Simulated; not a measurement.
# CrF2 (P-3m1): settings compared

The runs below take CrF2 through band structure, with LDA, PBE, PBEsol, RPBE.

Everything below comes from runs of the program. Logs are shortened: lines on timing, memory, paths and dates and some standing lists are left out, and cuts for length are marked.

## 1. The crystal as given

The structure is trigonal, space group P-3m1 (No. 164). Conventional cell: a = 3.036 Å, b = 3.036 Å, c = 4.898 Å, α = 90.00°, β = 90.00°, γ = 120.00°. Cr (site symmetry -3m) is surrounded by 6 F at 2.14 Å. F (site symmetry 3m) has 3 Cr at 2.14 Å as nearest neighbours.

Measurements of this composition are mostly on another form, of space group No. 14.

## 2. Band structure, LDA, collinear spin, ferromagnetic start

Contents of input.yaml:

```yaml
crystal:
  lattice:
    - [3.03648264, 0.0, 0.0]
    - [-1.51824132, 2.62967111, 0.0]
    - [0.0, 0.0, 4.89847671]
  atoms:
    - { symbol: Cr, position: [0.0, 0.0, 0.0], spin: 3.0 }
    - { symbol: F, position: [0.3333333333, 0.6666666667, 0.252] }
    - { symbol: F, position: [0.6666666667, 0.3333333333, 0.748] }
hamiltonian:
  xc: lda
  pseudopotentials: { kind: paw }
magnetization:
  spin_polarized: true
kpoints:
  mp_grid: { grid: [7, 7, 5] }
  band_path:
    path:
      - [[0.0, 0.0, 0.0], [0.5, 0.0, 0.0], [0.3333333333, 0.3333333333, 0.0], [0.0, 0.0, 0.0], [0.0, 0.0, 0.5], [0.5, 0.0, 0.5], [0.3333333333, 0.3333333333, 0.5], [0.0, 0.0, 0.5]]
      - [[0.5, 0.0, 0.5], [0.5, 0.0, 0.0]]
      - [[0.3333333333, 0.3333333333, 0.0], [0.3333333333, 0.3333333333, 0.5]]
    npoints: 14
scf:
  occupations: { method: fermi_dirac, width: 0.05 }
  n_extra_bands: 7
output:
  forces: true
  stress: true
  eigenvalues: true
  fatbands: true
  write_density: true
  write_potential: true
  elf: true
  volumetric_format: npy
```

Potentials or basis: built-in PAW.

Run with:

```console
dft run input.yaml --threads 2 --pin off --max-ram 5632MiB --backend cpu --events-out ev --progress --plain --runs-dir out
```

Output:

```text
Warning: RAYON_NUM_THREADS=2 ignored (pool sized by the plan → 2); use --threads N
scf.n_extra_bands = 7 over 14 filled bands (N_el = 28.0): the run solves 21 bands
Engine: dft, aarch64-unknown-linux-gnu
Pseudopotentials: kind: paw
Pseudopotential: Cr, paw, valence charge 14, recommended cutoff 420 eV (normal), Cr.paw
Pseudopotential: F, paw, valence charge 7, recommended cutoff 420 eV (normal), F.paw
Functional definition: SPW92
  exchange = slater_x
  correlation = pw_c
Crystal: 3 atoms, lattice volume = 39.114 Å³
Basis set: ecut = 420 eV, 761 PW (Γ)
Bands: 21, of which v1, the nominal top of the filled ones, is band 14 counted from 1 (13 counted from 0)
Symmetry: 12 space group operations
Space group: P-3m1 (ITA 164), of the structure as read, at distance tolerance 3.4e-5 Å
Magnetic group: BNS 164.85 (UNI 1315), of the structure as read, at distance tolerance 3.4e-5 Å
k-points: 32 of 245
Non-local potential: Cr, projectors of the file, l = 0: 3, l = 1: 2, l = 2: 3, l = 3: 1
Non-local potential: F, projectors of the file, l = 0: 2, l = 1: 2, l = 2: 1
PAW form: soft (Blöchl's): semilocal exchange-correlation on the pseudo side does not see the compensation charge
PAW frozen core: Cr, regenerated for the run's functional, and the local potential with it (the file was generated under x = pbe(κ = 0.804, μ = 0.2195149727645171), c = pbe(β = 0.06672455060314922))
PAW frozen core: F, regenerated for the run's functional, and the local potential with it (the file was generated under x = pbe(κ = 0.804, μ = 0.2195149727645171), c = pbe(β = 0.06672455060314922))
PAW one-centre angular grid: Cr, 590 points (default); XC on 64 Gauss nodes
PAW one-centre angular grid: F, 110 points (default); XC on 64 Gauss nodes
Initial density: superposition of atomic densities (chi_scale 0.1, normalization cell, long waves kept (reshape's long-wave potential 0.43 eV rms))
Starting moments: Σ|m| = 3 μB on 1 of 3 sites
Initial wavefunctions: pseudopotential atomic-orbital guess
Functional: x = slater, c = lda
SCF iter   1: F=—  HF=-4915.912036 eV  |F-HF|=—  |Δ(HF+E_count)|=         —  Δρ=2.03e-1 (↑2.03e-1 ↓1.19e-1)  dr2=3.54e1  dr2_m=2.34e0  M=3.937 μB ∫|m|=3.937 μB  β_m=0.30  ethr=3.10e-3  ⟨swp⟩=5.7  Hψ=5659  notcnv=0
Mixer restart at iter 1: flushing history
preconditioner: auto → Kerker (q_TF=auto, 2.580 Å⁻¹)  [metal: Δε(μ)=0.024 eV  Ē_g=13.028 eV  σ=0.050 eV  W_gap=0.12  n_scr=10 (ndim 8)  ℏωp=26.6 eV  f_vac=0.115  D(μ)=4.62/eV (n_scr^D=66)]
spin=Collinear: Kerker preconditioning applied to the charge; magnetization (m = ρ↑ − ρ↓) channel mixes plain (no charge-response kernel on spin).
SCF iter   2: F=—  HF=-4910.797640 eV  |F-HF|=—  |Δ(HF+E_count)|=    5.11e0  Δρ=7.71e-2 (↑7.71e-2 ↓3.62e-2)  dr2=3.76e0  dr2_m=8.76e-1  M=4.000 μB ∫|m|=4.000 μB  β_m=0.36  ethr=3.10e-3  ⟨swp⟩=3.2  Hψ=3447  notcnv=0  defer=49
SCF iter   3: F=—  HF=-4910.105121 eV  |F-HF|=—  |Δ(HF+E_count)|=   6.93e-1  Δρ=3.41e-2 (↑3.41e-2 ↓2.22e-2)  dr2=1.05e0  dr2_m=1.99e-1  M=4.000 μB ∫|m|=4.000 μB  β_m=0.59  ethr=3.10e-3  ⟨swp⟩=2.1  Hψ=2245  notcnv=0  defer=94
SCF iter   4: F=—  HF=-4909.982226 eV  |F-HF|=—  |Δ(HF+E_count)|=   1.23e-1  Δρ=1.04e-2 (↑1.04e-2 ↓7.28e-3)  dr2=2.06e-1  dr2_m=2.32e-3  M=4.000 μB ∫|m|=4.000 μB  β_m=0.79  ethr=3.10e-3  ⟨swp⟩=2.4  Hψ=2400  notcnv=0  defer=94
SCF iter   5: F=—  HF=-4909.967569 eV  |F-HF|=—  |Δ(HF+E_count)|=   1.47e-2  Δρ=5.44e-3 (↑5.44e-3 ↓3.63e-3)  dr2=5.06e-2  dr2_m=1.49e-3  M=4.000 μB ∫|m|=4.000 μB  β_m=0.76  ethr=7.37e-4  ⟨swp⟩=2.3  Hψ=2423  notcnv=0  defer=94
SCF iter   6: F=—  HF=-4909.947663 eV  |F-HF|=—  |Δ(HF+E_count)|=   1.99e-2  Δρ=2.94e-3 (↑2.86e-3 ↓2.94e-3)  dr2=1.67e-2  dr2_m=8.90e-5  M=4.000 μB ∫|m|=4.000 μB  β_m=0.87  ethr=1.81e-4  ⟨swp⟩=2.3  Hψ=2390  notcnv=0  defer=94
SCF iter   7: F=—  HF=-4909.949325 eV  |F-HF|=—  |Δ(HF+E_count)|=   1.66e-3  Δρ=1.69e-3 (↑1.68e-3 ↓1.69e-3)  dr2=6.61e-3  dr2_m=7.08e-6  M=4.000 μB ∫|m|=4.000 μB  β_m=0.93  ethr=5.96e-5  ⟨swp⟩=2.0  Hψ=1591  notcnv=0  defer=94
SCF iter   8: F=—  HF=-4909.948600 eV  |F-HF|=—  |Δ(HF+E_count)|=   7.25e-4  Δρ=6.06e-4 (↑2.21e-4 ↓6.06e-4)  dr2=3.34e-4  dr2_m=2.59e-5  M=4.000 μB ∫|m|=4.000 μB  β_m=0.97  ethr=2.36e-5  ⟨swp⟩=2.4  Hψ=1860  notcnv=0  defer=94
SCF iter   9: F=—  HF=-4909.948566 eV  |F-HF|=—  |Δ(HF+E_count)|=   3.36e-5  Δρ=6.48e-5 (↑5.31e-5 ↓6.48e-5)  dr2=5.18e-6  dr2_m=2.48e-7  M=4.000 μB ∫|m|=4.000 μB  β_m=0.98  ethr=1.19e-6  ⟨swp⟩=1.8  Hψ=1728  notcnv=0  defer=94
SCF iter  10: F=—  HF=-4909.948566 eV  |F-HF|=—  |Δ(HF+E_count)|=   3.53e-8  Δρ=1.52e-5 (↑1.52e-5 ↓1.12e-5)  dr2=2.35e-7  dr2_m=9.29e-9  M=4.000 μB ∫|m|=4.000 μB  β_m=0.99  ethr=1.85e-8  ⟨swp⟩=2.2  Hψ=1833  notcnv=0  defer=94
SCF iter  11: F=-4909.948566 eV  HF=-4909.948566 eV  |F-HF|=9.07e-9  |Δ(HF+E_count)|=   7.02e-8  Δρ=5.12e-6 (↑5.12e-6 ↓3.97e-6)  dr2=2.57e-8  dr2_m=3.96e-10  M=4.000 μB ∫|m|=4.000 μB  ethr=3.57e-10  ⟨swp⟩=8.7  Hψ=8419  notcnv=0
SCF 1 converged in 11 iterations: F = -4909.948566 eV  dr2 = 2.57e-8
NSCF: frozen V_eff on 129 k-points
SCF converged after 11 iterations
Magnetization: 4.0000 μB (16.0000 up, 12.0000 down)
Absolute magnetization: 4.0002 μB (∫|ρ↑−ρ↓|, with the PAW one-centre terms)
Spin contamination: 0.0121 ħ² per cell (⟨S²⟩ above its minimum at these occupations)
Per-site moments (μB) at R_I (Å): [(3.217640154581479, 0.8844438781987182), (0.06749025137070122, 0.8844438781987182), (0.06749025137070121, 0.8844438781987182)]
Free energy (F): -4909.948566 eV
Harris-Foulkes:  -4909.948566 eV  (|F-HF|=9.07e-9)
Internal energy: -4909.906742 eV  (E = F + TS)
E sigma→0 (E₀):  -4909.927654 eV
Entropy (-TS):   -0.041824 eV (-13.941 meV/atom)
Fermi energy:    7.337649 eV
--- Per-component energies (eV) ---
  E_band       = -373.249695
  E_kinetic    = 748.392979
  E_local      = -3217.652276  (includes V_loc(G=0)·N_el)
  E_nonlocal   = 241.938651
  E_hartree    = 1303.595353
  E_xc         = -290.106837
  E_vxc        = -373.917339  (∫ρ·V_xc dr)
  E_paw        = -1519.947894  (= ΣΔE_a)
  E_vpaw       = -379.207149  (= ΣTr[D̂ρ^β])
  E_aug_tail   = 0.004372  (compensation charges beyond the density's cutoff)
  E_ewald      = -2176.722719
  E_core_change = 0.591628  (= ΣΔE_core)
  E_smearing   = -0.041824  (= −TS)
  E_closure    = 0.000000  (closes the sum)
  Σ components = -4909.948566   (vs F -4909.948566, Δ=0.00e0)
--- Forces (eV/Å), atoms counted from 1 ---
  atom   1  Cr     0.00000000     0.00000000     0.00000000
  atom   2  F     -0.00000000    -0.00000000    -1.58401090
  atom   3  F     -0.00000000     0.00000000     1.58401090
  max |Σ_I F_I| component: 2.22e-16 eV/Å
--- Stress (GPa, compression-positive) ---
       -3.727274      -0.000000      -0.000000
       -0.000000      -3.727274      -0.000000
        0.000000      -0.000000     -17.096453
  P = ⅓ Tr σ = -8.1837 GPa (-81.837 kbar)
--- Band table (eV; the first three rows and the last of 64) ---
  k-point 0 ↑: bands = ["-65.3044", "-37.0199", "-36.9681", "-36.9681", "-17.5963", "-17.0553", "-0.9801", "0.5882", "0.5882", "1.7178", "1.7178", "1.8401", "5.6824", "5.6824", "5.7999", "7.2425", "7.2425", "7.9695", "13.3092", "16.6340", "23.4590"]
  k-point 1 ↑: bands = ["-65.3044", "-37.0200", "-36.9681", "-36.9681", "-17.5580", "-17.0974", "-0.8246", "0.6057", "0.6057", "1.5453", "1.6933", "1.6933", "5.6799", "5.6799", "5.8233", "7.2565", "7.2565", "8.3430", "12.7065", "17.3315", "23.5296"]
  k-point 2 ↑: bands = ["-65.3044", "-37.0201", "-36.9681", "-36.9681", "-17.4740", "-17.1875", "-0.4762", "0.6351", "0.6351", "0.9986", "1.6514", "1.6514", "5.6757", "5.6757", "5.8490", "7.2790", "7.2790", "9.1116", "11.7140", "18.6637", "22.0515"]
  k-point 31 ↓: bands = ["-61.6135", "-33.5057", "-33.4603", "-33.4335", "-16.9319", "-16.8996", "0.0069", "0.1314", "0.6376", "0.9067", "1.2383", "1.2975", "8.7560", "9.0653", "9.7001", "10.1092", "10.1730", "15.1464", "16.6816", "17.5265", "17.7835"]
```

Wall time 4.5 s (2 threads of Arm Neoverse V2, shared host); peak memory 0.34 GiB.

What came out:

| Property | Result |
| --- | --- |
| Free energy | -4909.9486 eV |
| Pressure | -8.2 GPa |
| Largest force | 1.584 eV/Å |
| Band gap on the k mesh | none (metal or under the smearing width) |
| Net moment | 4.00 μB per cell |
| Absolute moment | 4.00 μB per cell |
| Site moments | Cr +3.22; F +0.07 μB |

Forces on the atoms (eV/Å):
```
Cr   0.000  0.000  0.000
F    0.000  0.000 -1.584
F    0.000  0.000  1.584
```

Levels at the corners of the path, in eV from the Fermi level:
Spin up:
```tsv
point	band 12	band 13	band 14	band 15	band 16	band 17	band 18	band 19	band 20	band 21
Γ	-5.50	-1.66	-1.66	-1.54	-0.10	-0.10	0.63	5.97	9.30	16.12
M	-6.25	-2.27	-0.83	-0.82	0.00	0.20	5.25	7.22	10.85	11.61
K	-6.42	-1.29	-1.29	-1.22	0.02	0.02	7.72	7.72	8.11	11.39
Γ	-5.50	-1.66	-1.66	-1.54	-0.10	-0.10	0.63	5.97	9.30	16.12
A	-5.69	-1.66	-1.66	-1.49	-0.06	-0.06	1.95	4.17	11.67	14.27
L	-6.02	-2.26	-0.83	-0.82	-0.04	0.16	5.43	7.32	8.75	10.51
H	-6.46	-1.32	-1.32	-1.19	0.13	0.13	7.92	7.92	8.41	9.12
A	-5.69	-1.66	-1.66	-1.49	-0.06	-0.06	1.95	4.17	11.67	14.27
L	-6.02	-2.26	-0.83	-0.82	-0.04	0.16	5.43	7.32	8.75	10.51
M	-6.25	-2.27	-0.83	-0.82	0.00	0.20	5.25	7.22	10.85	11.61
K	-6.42	-1.29	-1.29	-1.22	0.02	0.02	7.72	7.72	8.11	11.39
H	-6.46	-1.32	-1.32	-1.19	0.13	0.13	7.92	7.92	8.41	9.12
```
Spin down:
| point | band 10 | band 11 | band 12 | band 13 | band 14 | band 15 |
| --- | --- | --- | --- | --- | --- | --- |
| Γ | -5.47 | -5.47 | -5.32 | 1.07 | 1.56 | 1.56 |
| M | -6.29 | -6.21 | -6.06 | 0.49 | 2.47 | 2.65 |
| K | -6.29 | -6.29 | -6.21 | 1.68 | 1.68 | 2.06 |
| Γ | -5.47 | -5.47 | -5.32 | 1.07 | 1.56 | 1.56 |
| A | -6.23 | -5.55 | -5.55 | 1.37 | 1.55 | 1.55 |
| L | -6.25 | -5.90 | -5.80 | 0.54 | 2.52 | 2.61 |
| H | -6.52 | -6.07 | -6.07 | 1.69 | 1.69 | 2.15 |
| A | -6.23 | -5.55 | -5.55 | 1.37 | 1.55 | 1.55 |
| L | -6.25 | -5.90 | -5.80 | 0.54 | 2.52 | 2.61 |
| M | -6.29 | -6.21 | -6.06 | 0.49 | 2.47 | 2.65 |
| K | -6.29 | -6.29 | -6.21 | 1.68 | 1.68 | 2.06 |
| H | -6.52 | -6.07 | -6.07 | 1.69 | 1.69 | 2.15 |

Caveat: the pressure holds a Pulay correction of +0.9 GPa for the finite cutoff; a cell with one magnetic atom can't hold antiferromagnetic order, which such compounds often take; semilocal functionals often make such compounds metallic where correlation or magnetic order opens a gap, which also shifts bond lengths; the PAW data sets come from PBE, with cores solved anew for the run's functional, which leaves a small shift of forces and pressure; forces of over 1 eV/Å show positions far from the minimum, so gaps and moduli don't describe the material at rest. With open d or f shells a metallic result of LDA can be an artefact of self-interaction; +U or a hybrid may open a gap.

## 3. Band structure, PBE, collinear spin, ferromagnetic start

input.yaml, as its differences from that of step 2:

```diff
@@ -10,3 +10,3 @@
 hamiltonian:
-  xc: lda
+  xc: pbe
   pseudopotentials: { kind: paw }
@@ -29,6 +29,2 @@
   eigenvalues: true
-  fatbands: true
-  write_density: true
-  write_potential: true
-  elf: true
-  volumetric_format: npy
+  fatbands: false
```

Potentials or basis: built-in PAW.

Run with:

```console
dft run input.yaml --threads 2 --pin off --max-ram 5632MiB --backend cpu --events-out ev --progress --plain --runs-dir out
```

Wall time 3.6 s (2 threads of Arm Neoverse V2, shared host); peak memory 0.34 GiB.

Results (log left out):

```yaml
Free_energy: -4994.5537 eV
Pressure: 1.2 GPa
Largest_force: 1.057 eV/Å
Band_gap_on_the_k_mesh: none (metal or under the smearing width)
Net_moment: 4.00 μB per cell
Absolute_moment: 4.00 μB per cell
Site_moments: Cr +3.24; F +0.06 μB
```

Forces in eV/Å, atoms in the order of the input:
```
Cr   0.000  0.000  0.000
F    0.000  0.000 -1.057
F    0.000  0.000  1.057
```

Stress tensor (GPa, compression positive):
```
 6.18  0.00  0.00
 0.00  6.18  0.00
 0.00  0.00 -8.62
```

Levels at the corners of the path, in eV from the Fermi level:
Spin up:
```csv
point,band 14,band 15,band 16,band 17,band 18,band 19
Γ,-1.85,-1.72,-0.09,-0.09,0.74,6.19
M,-1.05,-1.04,-0.01,0.20,5.33,7.33
K,-1.49,-1.43,0.02,0.02,7.79,7.79
Γ,-1.85,-1.72,-0.09,-0.09,0.74,6.19
A,-1.85,-1.67,-0.05,-0.05,1.99,4.44
L,-1.05,-1.04,-0.04,0.17,5.51,7.41
H,-1.51,-1.41,0.12,0.12,7.97,7.97
A,-1.85,-1.67,-0.05,-0.05,1.99,4.44
L,-1.05,-1.04,-0.04,0.17,5.51,7.41
M,-1.05,-1.04,-0.01,0.20,5.33,7.33
K,-1.49,-1.43,0.02,0.02,7.79,7.79
H,-1.51,-1.41,0.12,0.12,7.97,7.97
```
Spin down:
```
point  band 10  band 11  band 12  band 13  band 14  band 15
    Γ    -5.53    -5.53    -5.38     1.32     1.82     1.82
    M    -6.33    -6.25    -6.11     0.77     2.69     2.75
    K    -6.33    -6.33    -6.24     1.93     1.93     2.32
    Γ    -5.53    -5.53    -5.38     1.32     1.82     1.82
    A    -6.26    -5.61    -5.61     1.62     1.80     1.80
    L    -6.29    -5.95    -5.86     0.82     2.67     2.76
    H    -6.54    -6.12    -6.12     1.94     1.94     2.41
    A    -6.26    -5.61    -5.61     1.62     1.80     1.80
    L    -6.29    -5.95    -5.86     0.82     2.67     2.76
    M    -6.33    -6.25    -6.11     0.77     2.69     2.75
    K    -6.33    -6.33    -6.24     1.93     1.93     2.32
    H    -6.54    -6.12    -6.12     1.94     1.94     2.41
```

Caveat: the pressure holds a Pulay correction of +0.6 GPa for the finite cutoff; a cell with one magnetic atom can't hold antiferromagnetic order, which such compounds often take; semilocal functionals often make such compounds metallic where correlation or magnetic order opens a gap, which also shifts bond lengths; forces of over 1 eV/Å show positions far from the minimum, so gaps and moduli don't describe the material at rest. With open d or f shells a metallic result of PBE can be an artefact of self-interaction; +U or a hybrid may open a gap.

[end of part 1 of 2]
